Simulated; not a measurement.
Na3Sb (BiF3 type), relaxed with r2SCAN in a plane-wave code. Space group Fm-3m (No. 225), cubic; conventional cell a = 7.462 Å, 25.97 Å³ an atom. Na has 4 Na at 3.23 Å and 4 Sb at 3.23 Å; Na has 8 Na at 3.23 Å and 6 Sb at 3.73 Å; Sb has 14 Na at 3.23–3.73 Å.

The axes x, y and z are those of this cell:
```
CELL_PARAMETERS angstrom
0.00000 3.73085 3.73085
3.73085 0.00000 3.73085
3.73085 3.73085 0.00000
ATOMIC_POSITIONS crystal
Na 0.25000 0.25000 0.25000
Na 0.75000 0.75000 0.75000
Na 0.50000 0.50000 0.50000
Sb 0.00000 0.00000 0.00000
```

Unstrained: With PBE the gap is 0.496 eV and direct, at Γ. r2SCAN gives a direct gap of 1.142 eV at Γ. HSE06 gives a direct gap of 1.093 eV at Γ. Meshes: PBE 6×6×6, r2SCAN 6×6×6, HSE06 4×4×4. Strains are changes of length per length. After each strain the atoms were relaxed again with r2SCAN within the symmetry that the strain leaves, so tilts or polar shifts that break it weren't tested; points keep the names that they have in the unstrained zone. No spin polarisation. The prototype was imposed, so other structures may be more stable.

(1) Apply isotropic -1.98 % on every length. How far does the gap move, against the unstrained cell?

(2) Apply uniaxial -1.06 % along z, other directions held. How far does the gap move, against the unstrained cell?

## Answers

(1) PBE: the gap goes from 0.496 to 0.727 eV (+0.231 eV). r2SCAN: the gap goes from 1.142 to 1.263 eV (+0.121 eV); it turns from direct (Γ) to indirect (Γ → X). HSE06: the gap goes from 1.093 to 1.318 eV (+0.225 eV); it turns from direct (Γ) to indirect (Γ → X). The r2SCAN energy rises by 7.4 meV an atom.

(2) PBE: the gap goes from 0.496 to 0.535 eV (+0.039 eV). r2SCAN: the gap goes from 1.142 to 1.185 eV (+0.043 eV). HSE06: the gap goes from 1.093 to 1.139 eV (+0.046 eV). The r2SCAN energy rises by 0.3 meV an atom.

Spin-orbit coupling is left out, which matters wherever the heavy atoms make up the band edges.

The meshes of the hybrids are coarse, so their gaps aren't converged to the digits shown.

Wall-clock times with 4 atoms in the input: PBE single point (3 runs), 1.5 to 2.4 s each; r2SCAN single point (3 runs), 4 to 5.7 s each; HSE06 single point (3 runs), 41 to 70 s each. They ran on 4 threads of AMD EPYC (Zen 3) or Arm Neoverse N1. Launch command of the longest: `dft run input.yaml --threads 4 --pin off --max-ram 4608MiB --backend cpu --events-out ev --progress --plain --runs-dir out`. The times give a sense of scale, and aren't a controlled comparison. The hosts were shared, and the program was a development build.
